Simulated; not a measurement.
This run works on a generated trial structure, not on a known crystal.

Input and command of a plane-wave DFT calculation:

```yaml
crystal:
  lattice:
    - [4.79820472, -1.5606504599, 0.0084886721]
    - [4.79820472, 1.5606504599, 0.0084886721]
    - [-2.3877298234, 0.0, 5.9829702595]
  atoms:
    - { symbol: In, position: [0.0957642729, 0.0957642729, 0.3577189305] }
    - { symbol: In, position: [0.9042357271, 0.9042357271, 0.6422810695] }
    - { symbol: P, position: [0.1735013776, 0.1735013776, 0.9968980257] }
    - { symbol: P, position: [0.8264986224, 0.8264986224, 0.0031019743] }
basis:
  ecutwfc: 420
kpoints:
  mp_grid: { grid: [12, 12, 6] }
hamiltonian:
  xc: pbe
scf:
  occupations: { method: gaussian, width: 0.1 }
output:
  forces: true
  stress: true
  eigenvalues: true
relax:
  adjacent_minimum: "off"
  f_tol: 0.01
  max_steps: 30
  cell: { stress_tol: 0.1, fix: [volume] }
```

```bash
dft run input.yaml --threads 1 --pin off --max-ram 2560MiB --backend cpu --events-out ev --progress --plain --runs-dir out
```

Processor: Arm Neoverse V1, 1 thread, on a host shared with other jobs.

Task: Estimate time, memory and problem size.

Result: About 2.7 min, peak memory 0.66 GiB. It solves 22 bands at 242 k points (after reduction by symmetry) with about 1759 plane waves, in 30 SCF iterations over 6 ionic steps.
